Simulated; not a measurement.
## Relaxing Rb₂Te in the fluorite type

First guess:

```
CELL_PARAMETERS angstrom
0.00000 3.68542 3.68542
3.68542 0.00000 3.68542
3.68542 3.68542 0.00000
ATOMIC_POSITIONS crystal
Te 0.00000 0.00000 0.00000
Rb 0.25000 0.25000 0.25000
Rb 0.75000 0.75000 0.75000
```

These are results of DFT, PBE, PAW with the program's default frozen-core files, scalar-relativistic, not measurements.

Cell and atoms relax within the symmetry of the start on a 8×8×8 k mesh with 0.03 eV Fermi–Dirac smearing.

The start is built from a prototype, known or not as a phase of this compound; the cutoff is 420 eV.

Spin–orbit coupling is left out, though it moves levels of the heavy atoms by tenths of an eV or more.

Question: What is the pressure of the first guess?

Answer: 14.77 GPa.

Question: What does it relax to?

Answer: a = 8.600 Å, b = 8.600 Å, c = 8.600 Å, α = 90.00°, β = 90.00°, γ = 90.00° (conventional cell), 53.01 Å³ per atom:
Space group Fm-3m (No. 225). a = 8.600 Å, b = 8.600 Å, c = 8.600 Å, α = 90.00°, β = 90.00°, γ = 90.00°
```json
{"atom": "Te", "site": "4a", "symmetry": "m-3m", "x": "0.0000", "y": "0.0000", "z": "0.0000"}
{"atom": "Rb", "site": "8c", "symmetry": "-43m", "x": "0.2500", "y": "0.7500", "z": "0.7500"}
```

Question: How much energy does the relaxation release?

Answer: 598 meV/atom.

Run time: the run behind this (3 atoms in its input) needed 30 s on one thread (processor not recorded). The program was a development build.
